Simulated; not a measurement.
**Energy, volume and coordination in Sb5S2**

Theory: DFT PBE, scalar-relativistic, plane waves, PAW. All cells share a 420 eV cutoff and Γ-centred k meshes spaced about 0.3 Å⁻¹ or finer (0.25 for metals, 2π included). No spin polarisation.

Temperature and zero-point effects are left out. Rows are sorted by volume; energies count from the lowest form computed. Coordination counts Sb atoms around S (those within 1.25 times the shortest such distance or 1.15 times the sum of covalent radii; a plus sign parts nearer from farther groups; a slash parts the counts of unlike sites).

```tsv
row	form	source	atoms	coordination	V (Å³/atom)	gap on mesh (eV)	ΔE (meV/atom)
1	P2_1/m	invented	14	S 1+2/2+2	27.9	0	64
2	R-3m	invented	7	S 3+3	28.0	0	0
3	R-3m	invented	7	S 4	28.4	0	149
4	C2	invented	7	S 3+1	29.3	0	120
5	R-3m	invented	7	S 3	29.5	0	?
6	C2/m	invented	7	S 3	30.5	0	123
```

The cell of row 5:

```xyz
7
Lattice="2.0454 1.1809 14.2375 -2.0454 1.1809 14.2375 0.0000 -2.3618 14.2375" Properties=species:S:1:pos:R:3 pbc="T T T"
Sb    0.0000    0.0000   18.3458
Sb    0.0000    0.0000   30.3963
Sb    0.0000    0.0000   24.3666
Sb    0.0000    0.0000   12.3161
Sb    0.0000    0.0000    0.0000
S     0.0000    0.0000    5.4272
S     0.0000    0.0000   37.2852
```

Question: Estimate the missing energy, and say where the row ranks.

Answer: 122 meV/atom, which puts it level, within the accuracy, with row 4 and level, within the accuracy, with row 6. Counting Sb atoms around S, row 5 has S 3 and the lowest form (row 2) has S 3+3. Row 5 and the lowest form (row 2) both hold Sb–Sb nets.

An observed structure of this formula, if there is one, may be missing.

For metals, differences of a few meV/atom aren't resolved. No dispersion correction is applied, so the spacing and binding between layers, chains or molecules are poorly described (R-3m at 28.0 Å³/atom, R-3m at 29.5 Å³/atom), and this can change margins and order among such cells. Spin–orbit coupling, which can matter for Sb, is left out. In R-3m at 28.0 Å³/atom, C2, R-3m at 29.5 Å³/atom, C2/m, R-3m at 28.4 Å³/atom an odd number of electrons in the primitive cell allows no gap without spin; a larger cell or a magnetic state could open one. Cells relaxed within their symmetry can be saddle points. Some structure types and database cells were kept out of the candidates from the start, so a known form may be missing.

The lowest form gives sulfur three near and three farther Sb neighbours, whereas the threefold forms lie well above it. In the row 5 cell, sulfur layers face each other across a gap, each sulfur bonded to antimony on one side only. Replacing such anion–anion contacts with secondary Sb–S contacts probably accounts for much of the lowest form's advantage, though missing dispersion could also affect the margin. Neither neighbour count nor density alone sets the order: fourfold row 3 is the highest in energy despite being denser than the threefold cells, and row 1 is the densest but not the lowest.

With so little sulfur, antimony cannot all reach its usual trivalent state, and the remaining valence electrons stay in Sb–Sb bonds. Broad, overlapping Sb p bands would explain the missing gap in row 1, where an even electron count would permit one. The energies compare only forms of one composition, so they don't show whether any would survive decomposition into antimony and Sb2S3, the well-known sulfide.

Time and hardware: 12 of the runs behind this (PBE cell relaxation; inputs of 7 to 14 atoms) needed 53 s to 18 min of wall time each (median 4.3 min), on one thread of Arm Neoverse V1. Launch command: `dft run input.yaml --threads 1 --pin off --max-ram 2560MiB --backend cpu --events-out ev --progress --plain --runs-dir out`. The hosts were shared with other jobs. The program was a development build.
